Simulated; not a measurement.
**Kick test of a cell of ScAg3B2**

The cell was found from a structure generator's guess, not taken from experiment.

Theory: DFT PBE, scalar-relativistic, plane waves, PAW. Plane waves to 420 eV, a k mesh through Γ of 12×12×6 on the computed 6-atom cell and Gaussian smearing (0.10 eV); no spin polarisation.

The cell below (6 atoms, space group P-6m2 (No. 187)) is relaxed within its symmetry.

```xyz
6
Lattice="4.0252 0.0000 0.0000 -2.0126 3.4859 0.0000 0.0000 0.0000 6.6209" Properties=species:S:1:pos:R:3 pbc="T T T"
Sc    0.0000    0.0000    0.0000
Ag    2.0126    1.1620    1.7522
Ag    2.0126    1.1620    4.8687
Ag    0.0000    0.0000    3.3104
B     0.0000    2.3239    0.8310
B     0.0000    2.3239    5.7899
```

For the test a repeat of it with 12 atoms (edges 4.03, 4.03, 13.24 Å) was strained at random (σ = 1.5 % a component), the atoms were moved at random (σ = 0.05 Å), and all was relaxed again on a coarse 6×6×2 mesh (in the run’s order of axes) with 0.20 eV smearing, with no symmetry imposed.

Question: What happens?

Answer: It returns, within 1 meV/atom of the unmoved cell on that mesh and with the same symmetry when read at 0.1 Å (Ama2 at 0.01 Å, so small strains and shifts remain). So it is stable against the distortions that fit this cell and that this random move excites. Modes that don't fit the cell aren't tested.

Wall-clock times, where recorded: PBE single point (12 atoms), 15 s; PBE cell relaxation (2 runs, 6 to 12 atoms), 2.2 to 4.8 min each. They ran on one thread of Arm Neoverse V2. Launch command: `dft run input.yaml --threads 1 --pin off --max-ram 2560MiB --backend cpu --events-out ev --progress --plain --runs-dir out`. Each time covers all that its run computed. The hosts were shared, and the program was a development build.
